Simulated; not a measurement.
**Stability checks on a candidate for V2O5**

It was reached by relaxing an invented guess, and it needn't be the stable form of this composition.

These are results of DFT PBE, scalar-relativistic, plane waves, PAW, not measurements. Cutoff 420 eV, Γ-centred 6×6×10 mesh (7-atom cell), Gaussian smearing of 0.01 eV, no spin polarisation.

```cif
data_structure
_symmetry_space_group_name_H-M 'P-62m'
_symmetry_Int_Tables_number 189
_cell_length_a 6.0678
_cell_length_b 6.0678
_cell_length_c 3.6544
_cell_angle_alpha 90.000
_cell_angle_beta 90.000
_cell_angle_gamma 120.000
_cell_volume 116.52
loop_
_atom_site_label
_atom_site_type_symbol
_atom_site_symmetry_multiplicity
_atom_site_Wyckoff_symbol
_atom_site_fract_x
_atom_site_fract_y
_atom_site_fract_z
_atom_site_occupancy
V1 V 2 d 0.33333 0.66667 0.50000 1
O1 O 2 c 0.33333 0.66667 0.00000 1
O2 O 3 g 0.00000 0.55429 0.50000 1
```

Formation energies are uncorrected and refer to the elements' standard structures at the same level (O₂ as a molecule).

Problem. These tests were run: energy against the elements; phonons on a 1×1×2 q mesh. What do they show?

Solution.

```
                       test                             result
energy against the elements                     −2.141 eV/atom
  phonons on a 1×1×2 q mesh  imaginary modes down to 747i cm⁻¹
```

It fails one test: phonons on a 1×1×2 q mesh. So it isn't even a local minimum.

No Hubbard U is applied to the 3d shell of V. Trial moments died out on the coarse mesh, so the last step has no spin; another magnetic start might hold. The run for the phonons used a 6×6×10 k mesh. Another cell of V2O5 relaxed alike, in Imm2, lies 165 meV/atom lower, so this cell isn't the stable form at this level.

Wall-clock times, where recorded: PBE single point (7 atoms), 26 s; PBE cell relaxation (4 runs, 7 atoms), 12 s to 3.2 min each; PBE phonon run, 10 min. They ran on one thread of AMD EPYC 9R45 (Zen 5) or Arm Neoverse V1. Launch command: `dft run input.yaml --threads 1 --pin off --max-ram 2560MiB --backend cpu --events-out ev --progress --plain --runs-dir out`. Each time covers all that its run computed. The hosts were shared with other jobs. The program was a development build.
